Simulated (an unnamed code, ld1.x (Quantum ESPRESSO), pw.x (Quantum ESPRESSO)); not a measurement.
# hafnium (bcc): variants of one ultrasoft potential in the solid

ld1.x (Quantum ESPRESSO) 7.5 input, shortened:

```
&input
   title='Hf', zed=72., rel=1, dft='PW', iswitch=3,
   config='[Xe] 4f14 5d2 5f-2 6s1 6p0'
 /
 &inputp
   pseudotype=3, tm=.true., lloc=-2, rcloc=2.45,
   nlcc=.false.,
   which_augfun='PSQ', rmatch_augfun_nc=.true.
 /
7
6S  1  0   1.00   0.00  2.60  2.85  0.0
6S  1  0   0.00   4.50  2.60  2.85  0.0
5P  2  1   6.00   0.00  1.95  2.35  0.0
6P  3  1   0.00   0.00  1.95  2.35  0.0
5D  3  2   2.00   0.00  2.25  2.95  0.0
5D  3  2   0.00   0.20  2.25  2.95  0.0
5F  4  3  -2.00  -0.10  2.15  2.85  0.0
 &test
   configts(1)='5p6 5d2 6s1 6p0'
 /
```

Crystal test: bcc Hf in pw.x 7.5, no spin, 13³ k-points, Fermi–Dirac smearing 0.01 Ry, cutoffs set for each file from its atomic test. The reference is all-electron LAPW (unnamed code) with the same functional, mesh and smearing; V0 and B0 come from Birch–Murnaghan fits to the pressures at five volumes. Errors are pseudo minus all-electron; Δ is the rms difference of the E(V) curves that follow from these fits, minima aligned, over ±6 % about the mean V0. Mesh and smearing are coarse, so the numbers serve the comparison and aren't converged zero-temperature values; the lattice is a test structure that the element need not adopt.

All-electron: a0 = 3.449 Å (V0 = 20.51 Å³/atom), B0 = 110.4 GPa.

Base: The largest radius (2.95 bohr) exceeds half the bond length (2.82 bohr), so the spheres overlap, which is one possible source of error among others. This is a poor potential for the solid.

2 further variants are left out: they gave no file fit for a test, a broken result, the same result as the base, or pressures whose basis-set error rivals the error shown.

A dash in a converged row means that the minimum lies outside the volumes sampled.

| change | cutoffs (Ry) | pw.x | a0 (Å) | a0 error (%) | B0 error (%) | Δ (meV/atom) | mean pressure error (GPa) |
| --- | --- | --- | --- | --- | --- | --- | --- |
| base | 40/320 | converged | 3.424 | -0.72 | -1.4 | 10.6 | -2.28 |
| all radii scaled by about 1.08 (s 3.08, p 2.54, d 3.20, f 3.08 bohr, rcut 2.82/2.12/2.44/2.34); local potential all-electron potential smoothed inside 2.66 bohr (lloc = -2) | 40/320 | failed after 4 of 5 volumes: no self-consistency to 1e-9 Ry within 70 iterations | – | – | – | – | – |
| all radii scaled by about 1.22 (s 3.48, p 2.88, d 3.62, f 3.48 bohr, rcut 3.18/2.38/2.76/2.64); local potential all-electron potential smoothed inside 3.00 bohr (lloc = -2) | 40/320 | converged | 3.464 | +0.44 | +5.7 | 6.9 | +1.59 |
| all radii scaled by about 1.39 (s 3.96, p 3.26, d 4.10, f 3.96 bohr, rcut 3.60/2.70/3.12/2.98); local potential all-electron potential smoothed inside 3.40 bohr (lloc = -2) | 40/320 | converged | – | – | – | – | -8.68 |

Cost: 4 of the runs behind this needed 1.9 to 4.3 s of wall time each, on one thread of Arm Neoverse V1. The hosts were shared, so the times are rough.
